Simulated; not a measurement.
## Two states of GdCu5

```
Cu Gd
1.0
     5.07376   -0.04045    0.02112
    -2.57191    4.45432    0.01873
     0.01737    0.02782    4.19701
Cu Gd
5 1
Direct
  0.50475 0.98809 0.48956
  0.47520 0.47795 0.55829
  0.01084 0.49759 0.50105
  0.30175 0.64654 0.02559
  0.67461 0.34627 0.02226
  0.00438 0.00439 0.00286
```

Method: PBE, with U_eff = 3.59 eV on Gd f (all-electron-ortho-atomic projectors); PAW, plane waves to 420 eV, 4×4×4 (shifted by 0, 0.5, 0.5 steps) mesh, fermi-dirac occupations (width 0.1 eV), atoms fixed.

State A: no moments (no spin polarisation). State B: Gd6 up (collinear spin).

Task: Compare the two self-consistent states.

Result: State B is lower by 1355.0 meV an atom at zero smearing; in free energy at this smearing B lies -1351.6 meV an atom from A.

```csv
state,free energy (meV/atom),largest moment in a small sphere (μB),net moment (μB/cell),gap on mesh (eV),pressure (GPa),largest force (eV/Å)
A,1351.6,0.00,0.00,metal,0.5,1.11
B,0.0,7.05,7.33,metal,-1.6,1.09
```

Origin: a strained cell with displaced atoms, so it need not be a known compound. Caveats: the k mesh is coarse if the cell is a metal; open f shell without moments.

Of two timed runs behind this (inputs of 6 atoms), the shorter took 80 s of wall time and the longer 5.4 min, on one thread (processor not recorded). The program was a development build.
